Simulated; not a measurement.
Below is a relaxed structure of BeSe. The cell was found from a structure generator's guess, not taken from experiment.

The calculation used an electronic-structure code, DFT PBE, scalar-relativistic, plane waves, PAW. Cutoff 420 eV, Γ-centred mesh, Gaussian smearing, no spin polarisation.

```cif
data_structure
_symmetry_space_group_name_H-M 'P 1'
_symmetry_Int_Tables_number 1
_cell_length_a 3.5196
_cell_length_b 3.5196
_cell_length_c 5.5467
_cell_angle_alpha 90.000
_cell_angle_beta 90.000
_cell_angle_gamma 120.000
_cell_volume 59.50
loop_
_atom_site_label
_atom_site_type_symbol
_atom_site_fract_x
_atom_site_fract_y
_atom_site_fract_z
_atom_site_occupancy
Be1 Be 0.00000 0.00000 0.00000 1
Be2 Be 0.00000 0.00000 0.50000 1
Se1 Se 0.33333 0.66667 0.75000 1
Se2 Se 0.66667 0.33333 0.25000 1
```

The zero of energy is the elements' standard structures at the same level; no fitted shifts are applied.

(1) What space group does it have?

(2) What is its formation energy per atom?

(3) Is it a metal?

(4) From what recipe could a structure generator have reached it?

Results:

(1) P6_3/mmc (No. 194), the nickel arsenide type. Conventional cell: a = 3.520 Å, c = 5.547 Å. Be is surrounded by 6 Se at 2.46 Å and 2 Be at 2.77 Å; Se has 6 Be at 2.46 Å.

(2) −0.295 eV/atom. Whether it is stable depends on the other phases of the system, which aren't compared here.

(3) No, the gap on the 12×12×6 mesh is 0.44 eV.

(4) One such recipe: close-packed anion layers stacked AB, next cell at A, with sites between them filled layer by layer (P6_3/mmc, No. 194). Other recipes can lead to the same cell.

The last run used a 12×12×6 mesh (in the run's order of axes) for its 4-atom cell and Gaussian smearing of 0.02 eV. Kohn–Sham gaps at this level usually fall short of measured ones. The reference form of Se is held partly by dispersion forces, which this level lacks. A structure relaxed within its symmetry needn't be a true minimum.

Wall time of the runs with 4 atoms in the input, where recorded: PBE single point, 2.8 s; PBE cell relaxation, 42 s. They ran on one thread of AMD EPYC 7R43 (Zen 3). Launch command: `dft run input.yaml --threads 1 --pin off --max-ram 2048MiB --backend cpu --events-out ev --progress --plain --runs-dir out`. This isn't a like-for-like benchmark. The hosts were shared, and the program was a development build.
